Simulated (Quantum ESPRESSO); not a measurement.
Crystal: TiTe.

```
Ti Te
1.0
     0.00000    3.31060    3.31060
     3.31060    0.00000    3.31060
     3.31060    3.31060    0.00000
Ti Te
1 1
Direct
  0.00000 0.00000 0.00000
  0.25000 0.25000 0.25000
```

The cell comes from a database or a generator and needn't be the stable form of this composition.

| Item | Value |
| --- | --- |
| Program | Quantum ESPRESSO 7.5 |
| Task | phonons |
| Functional | RPBE |
| Potentials or basis | GBRV 1.5 PBE |
| Cutoff | 612 eV |
| Density cutoff | 4898 eV |
| k mesh | 5 × 5 × 5 |
| Occupations | cold, width 0.2 eV |
| Spin | no spin polarisation |
| Mixing beta | 0.5 |
| Most SCF iterations | 120 |
| SCF threshold | 4e-10 Ry |

The cell and the atoms were relaxed first, to 31.36 Å³/atom (a = 4.460 Å, b = 4.460 Å, c = 4.460 Å, α = 60.00°, β = 60.00°, γ = 60.00°), and the response was taken there.

Question: Where do the zone-centre optical modes lie?

Answer: T2 at 224 cm⁻¹ (IR and Raman).

Optical modes at Γ, degenerate ones joined:
```
cm⁻¹  components  symmetry     active in
 224           3        T2  IR and Raman
```

Caveat: the k mesh is coarse; the mesh is thin for the phonons of a metal; the potentials were made for another functional, which shifts forces and pressure.

Run time: the RPBE phonon run behind this took 4.8 min of wall time on one thread of Arm Neoverse V1. The host was shared, so the time is rough.
